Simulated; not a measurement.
## What DFT gives for Bi2TeS2

```
CELL_PARAMETERS angstrom
4.31890 0.05433 -0.09830
-2.11240 3.59822 0.10937
-2.37201 1.34275 9.51427
ATOMIC_POSITIONS crystal
Bi 0.43106 0.61858 0.18801
Bi 0.62044 0.38279 0.82449
S 0.19119 0.77766 0.63338
S 0.76885 0.22197 0.36464
Te 0.97470 0.01743 0.01310
```

Method: r2SCAN, no spin polarisation; PAW, plane waves to 500 eV, 5×5×2 (shifted by 0.5, 0.5, 0.5 steps) mesh, cold occupations (width 0.0626 eV), atoms fixed.

Electronic structure: The gap on the k mesh is 0.77 eV; the mesh may miss the band edges, so the true gap of this level can be smaller.
Forces: The largest is on Bi2: 4.77 eV/Å, components (-1.09, 0.58, -4.61). It makes 144° with the line to a nearest neighbour, Te5 at 2.74 Å, pointing away from it.
Contacts: Bi–S at 2.73 Å: least valence density 0.39 e/Å³ and ELF 0.48 there. Bi–Te at 2.74 Å: least valence density 0.46 e/Å³ and ELF 0.45 there. S–S at 3.48 Å: least valence density 0.06 e/Å³ and ELF 0.05 there, a closed-shell (ionic or weak) contact. These are pseudo-fields; inside the PAW spheres they differ from the all-electron ones.
Band edges: Within 0.7 eV of the edges, the states project mainly on S p (70 %) and Te p (15 %) below the gap and on Bi p (58 %) and S p (29 %) above it.
Stress: The pressure is 2.6 GPa (compression positive), so with the atoms held at these fractions the cell would first expand; the forces are large, so a full relaxation may end otherwise. The principal stresses -1.3, 0.5, 8.6 GPa differ, so its shape would change too.

Origin: a known structure type with other elements, at an estimated volume, so it need not be a known compound. Caveats: an odd or shifted mesh can miss the band edges, so this level's true gap may be smaller; no spin-orbit coupling, which can shift this gap by tenths of an eV; atoms or cell far from equilibrium.

Time and hardware: the run behind this (5 atoms in its input) needed 21 s of wall time on one thread (processor not recorded). The program was a development build.
